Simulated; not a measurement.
# An added O started as a split pair with an Al atom in corundum Al2O3, 121 atoms, charge 0

All numbers come from an electronic-structure code (PAW, plane waves, no spin–orbit coupling) at the single k point (¼, ¼, ¼) without its symmetry partners. The atoms were relaxed with PBEsol in a fixed cell; other functionals are single points on those atoms unless said otherwise. The valence top and gap of the host come from its small cell on a dense mesh, with the band extrema sought between the mesh points, lined up by the mean potential, PBEsol gap 6.03 eV, HSE06 gap 7.99 eV, r²SCAN gap 7.03 eV.

Cell: a = 9.548 Å, b = 9.548 Å, c = 13.014 Å, α = 90.00°, β = 90.00°, γ = 120.00°.

Nearest atoms after relaxation, from the placed atom (for vacancies from the middle of the vacant sites): O at 1.47 Å, Al at 1.87 Å, Al at 1.92 Å, Al at 2.22 Å, O at 2.22 Å, O at 2.46 Å, O at 2.46 Å, O at 2.47 Å.

Chemical potentials μ are those of reference phases of the elements at zero temperature by the same functional (the usual solids, diamond for C, grey Sn, and the molecules H2, N2, O2, F2, Cl2, Br2 and S8).

```tsv
functional	E(defect) − E(host) − Σ nμ + q·E_VBM (eV)	monopole (eV)	alignment (eV)	formation energy at E_F = VBM (eV)	moment (μB)	wall time, shared host
PBEsol	3.55	0.00	0.00	3.55	0 (no spin)	20 s on NVIDIA GB200 (relaxation)
HSE06	3.98	0.00	0.00	3.98	0 (no spin)	22 s on NVIDIA GB200
r²SCAN	3.88	0.00	0.00	3.88	0 (no spin)	4 s on NVIDIA GB200
```

HSE06 one-electron levels near the gap (the ten most localised at most), from the host's valence top:

| level (eV) | spin | filling | atoms sharing it | element of the atom with most weight |
| --- | --- | --- | --- | --- |
| -0.25 | both | 2.00 | 69.8 | spread |
| -0.23 | both | 2.00 | 59.7 | spread |
| -0.20 | both | 2.00 | 63.2 | spread |
| -0.16 | both | 2.00 | 70.6 | spread |
| -0.14 | both | 2.00 | 70.5 | spread |
| -0.12 | both | 2.00 | 69.4 | spread |
| -0.05 | both | 2.00 | 73.6 | spread |
| 0.33 | both | 2.00 | 7.5 | O |
| 0.41 | both | 2.00 | 6.5 | O |
| 7.91 | both | 0.00 | 2.8 | O |

r²SCAN one-electron levels near the gap (the ten most localised at most), from the host's valence top:

| level (eV) | spin | filling | atoms sharing it | element of the atom with most weight |
| --- | --- | --- | --- | --- |
| -0.29 | both | 2.00 | 63.1 | spread |
| -0.28 | both | 2.00 | 61.1 | spread |
| -0.26 | both | 2.00 | 62.5 | spread |
| -0.20 | both | 2.00 | 59.3 | spread |
| -0.17 | both | 2.00 | 63.0 | spread |
| -0.12 | both | 2.00 | 67.7 | spread |
| -0.10 | both | 2.00 | 67.4 | spread |
| 0.44 | both | 2.00 | 6.8 | O |
| 0.54 | both | 2.00 | 5.8 | O |
| 6.30 | both | 0.00 | 2.7 | O |

All elements are taken at their own reference at once; growth conditions shift these energies, within the limits that competing phases set.

One k point and a cell of this size can leave errors of several tenths of an eV in such numbers.

The added oxygen did not stay paired with aluminium: it ends 1.47 Å from another oxygen, the length of a peroxide single bond. This is the expected way to take up a neutral oxygen atom in an oxide whose cations have no further valence electrons to give. The added atom and a lattice oxide ion together form a peroxide ion, with no need for a hole in the valence band or a higher aluminium oxidation state.

The levels fit this picture. The two filled oxygen states low in the gap are probably the π* pair, mixed with neighbouring O 2p orbitals, while the more localised empty state is probably the O–O σ* orbital. r²SCAN places the latter high in the gap, but in HSE06 it lies too close to the conduction edge to be called a gap state.

The formation energy is clearly positive with all three functionals even against molecular oxygen, so oxygen-poorer conditions would only raise it. Whether captured electrons would fill σ* and split the pair into separate oxide ions remains untested, as only the neutral state was computed.
